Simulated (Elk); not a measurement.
Band table of a virtual crystal with nuclear charges 26.10, 31.90

```
cell (Å)
  2.6968 0.0000 0.0000
  0.0000 2.6968 0.0000
  0.0000 0.0000 2.6968
atom  nuclear charge  fractional position
  1  26.10  0.0000 0.0000 0.0000
  2  31.90  0.5000 0.5000 0.5000
```

The cell is a prototype at a set volume, not relaxed; it needn't be the stable phase.

Computed with Elk 11.2.3 (with local patches); functional LDA, scalar-relativistic. Settings: a Γ-centred 13×13×13 k mesh, Fermi–Dirac smearing of 0.054 eV, R·Kmax = 7.5, lmax = 8, sphere radii Z=26.10 2.10, Z=31.90 2.10 bohr, spin-polarised from start moments Fe1 up. Methods: all-electron APW+lo with Dirac cores.

This run: nuclear charges 26.1 and 31.9.

Fractional nuclear charges stand for the mean of neighbouring elements (virtual-crystal approximation).

The start moments died away, and the runs ended non-magnetic. Elk's basis wasn't converged run by run.

Path points, in fractions of the reciprocal vectors: Γ (0.000, 0.000, 0.000), X (0.000, 0.500, 0.000), M (0.500, 0.500, 0.000), R (0.500, 0.500, 0.500). The distance column jumps between branches of the path. Levels in eV from the Fermi level; bands 4 to 20, counted from the lowest band of the run. The gap is zero.

```
# k(1/Å) point b4 b5 b6 b7 b8 b9 b10 b11 b12 b13 b14 b15 b16 b17 b18 b19 b20
0.000 Γ -24.57 -24.57 -24.29 -24.29 -24.29 -15.87 -3.90 -3.90 -0.79 -0.79 -0.79 3.68 3.68 3.68 11.02 11.02 13.75
0.233 - -24.57 -24.55 -24.30 -24.30 -24.29 -15.66 -4.02 -3.85 -1.05 -1.05 -0.78 2.58 4.17 4.17 10.95 11.85 14.72
0.466 - -24.56 -24.49 -24.32 -24.32 -24.29 -15.01 -4.68 -3.72 -1.63 -1.63 -0.77 0.98 5.39 5.39 10.74 12.53 17.95
0.699 - -24.55 -24.41 -24.34 -24.34 -24.28 -13.97 -6.23 -3.56 -2.17 -2.17 -0.75 0.30 7.02 7.02 10.45 12.99 17.10
0.932 - -24.54 -24.36 -24.36 -24.35 -24.28 -12.60 -8.21 -3.42 -2.53 -2.53 -0.74 0.30 8.85 8.85 10.17 13.54 14.47
1.165 X -24.54 -24.37 -24.37 -24.33 -24.28 -11.54 -9.53 -3.36 -2.66 -2.66 -0.74 0.37 10.06 10.11 10.11 12.96 12.96
1.398 - -24.53 -24.38 -24.37 -24.32 -24.29 -11.42 -9.29 -3.28 -2.83 -2.57 -0.83 0.36 7.57 10.09 10.93 11.62 13.32
1.631 - -24.49 -24.42 -24.38 -24.31 -24.28 -11.06 -8.62 -3.37 -3.09 -2.35 -1.09 0.31 5.29 8.09 10.03 12.51 14.35
1.864 - -24.47 -24.46 -24.38 -24.35 -24.23 -10.51 -7.57 -4.21 -2.99 -2.05 -1.39 0.19 3.66 5.76 9.95 13.57 15.92
2.097 - -24.51 -24.44 -24.39 -24.38 -24.18 -9.88 -6.35 -5.13 -3.28 -1.80 -1.62 0.06 2.74 4.30 9.86 14.88 16.04
2.330 M -24.52 -24.44 -24.38 -24.38 -24.15 -9.56 -5.58 -5.58 -3.72 -1.69 -1.69 0.01 2.46 3.83 9.82 15.85 15.85
2.604 - -24.50 -24.44 -24.38 -24.38 -24.19 -10.11 -6.00 -5.44 -3.14 -1.77 -1.64 0.08 2.68 4.61 9.82 14.59 16.25
2.879 - -24.47 -24.45 -24.36 -24.35 -24.27 -11.61 -5.76 -5.09 -2.73 -1.89 -1.48 0.36 2.76 7.27 9.25 13.21 17.32
3.154 - -24.50 -24.39 -24.37 -24.34 -24.32 -13.31 -4.83 -4.65 -2.61 -1.86 -1.25 0.96 2.76 7.73 10.70 12.86 18.68
3.428 - -24.53 -24.47 -24.34 -24.31 -24.30 -14.69 -4.25 -4.05 -2.12 -1.57 -1.02 1.92 2.89 5.90 11.43 15.07 16.36
3.703 - -24.56 -24.55 -24.30 -24.30 -24.30 -15.57 -3.98 -3.89 -1.20 -1.08 -0.85 3.06 3.32 4.35 11.25 12.21 14.87
3.977 Γ -24.57 -24.57 -24.29 -24.29 -24.29 -15.87 -3.90 -3.90 -0.79 -0.79 -0.79 3.68 3.68 3.68 11.02 11.02 13.75
4.266 - -24.55 -24.55 -24.30 -24.30 -24.30 -15.54 -3.93 -3.93 -1.25 -0.98 -0.98 3.45 3.45 3.68 11.90 11.90 14.90
4.554 - -24.49 -24.49 -24.33 -24.33 -24.32 -14.58 -4.05 -4.05 -2.14 -1.51 -1.51 3.07 3.07 3.63 14.16 14.16 17.34
4.842 - -24.41 -24.41 -24.37 -24.36 -24.36 -13.08 -4.36 -4.36 -2.71 -1.98 -1.98 2.83 2.83 3.38 13.85 13.85 13.90
5.130 - -24.42 -24.40 -24.40 -24.32 -24.32 -11.24 -5.03 -5.03 -2.50 -1.89 -1.89 2.56 2.78 2.78 10.50 10.73 10.73
5.419 - -24.46 -24.44 -24.44 -24.23 -24.23 -9.32 -5.82 -5.82 -1.27 -1.25 -1.25 0.81 2.83 2.83 8.04 8.04 8.39
5.707 - -24.47 -24.46 -24.46 -24.17 -24.17 -7.57 -6.40 -6.40 -1.35 -0.39 -0.39 0.97 2.96 2.96 5.95 5.95 6.78
5.995 R -24.47 -24.47 -24.47 -24.14 -24.14 -6.61 -6.61 -6.61 -2.53 0.08 0.08 3.09 3.09 3.09 5.00 5.00 5.00
6.270 - -24.47 -24.46 -24.46 -24.18 -24.16 -7.44 -6.52 -6.38 -1.43 -0.49 -0.24 1.64 1.78 3.91 5.05 6.33 6.81
6.544 - -24.47 -24.45 -24.43 -24.26 -24.19 -8.81 -6.52 -5.72 -1.44 -1.31 0.13 0.77 0.82 5.23 5.59 7.42 9.85
6.819 - -24.45 -24.42 -24.38 -24.36 -24.23 -10.00 -7.20 -4.77 -2.28 -1.75 -1.05 0.51 3.24 5.62 7.60 8.27 13.46
7.093 - -24.45 -24.42 -24.40 -24.33 -24.28 -10.86 -8.32 -3.75 -2.88 -1.94 -1.34 0.39 5.84 6.41 9.52 9.75 16.66
7.368 - -24.52 -24.38 -24.38 -24.32 -24.29 -11.37 -9.21 -3.24 -2.96 -2.48 -0.89 0.36 7.84 8.44 11.41 11.82 13.16
7.643 X -24.54 -24.37 -24.37 -24.33 -24.28 -11.54 -9.53 -3.36 -2.66 -2.66 -0.74 0.37 10.06 10.11 10.11 12.96 12.96
9.290 R -24.47 -24.47 -24.47 -24.14 -24.14 -6.61 -6.61 -6.61 -2.53 0.08 0.08 3.09 3.09 3.09 5.00 5.00 5.00
9.581 - -24.47 -24.46 -24.46 -24.19 -24.15 -7.39 -6.49 -6.49 -1.32 -0.80 0.07 1.64 1.64 3.40 5.22 6.86 6.86
9.872 - -24.49 -24.43 -24.43 -24.30 -24.15 -8.54 -6.17 -6.17 -2.25 -0.04 -0.04 0.04 0.75 3.69 6.11 9.82 9.82
10.164 - -24.51 -24.40 -24.40 -24.39 -24.15 -9.30 -5.78 -5.78 -3.33 -1.24 -1.24 0.02 2.09 3.80 8.16 13.19 13.19
10.455 M -24.52 -24.44 -24.38 -24.38 -24.15 -9.56 -5.58 -5.58 -3.72 -1.69 -1.69 0.01 2.46 3.83 9.82 15.85 15.85
```

Run time: the Elk run behind this (2 atoms in its input) needed 5.5 min (wall time) on one thread of Arm Neoverse N1. The command was `OMP_NUM_THREADS=1 elk`. The host was shared with other jobs, which can slow a run.
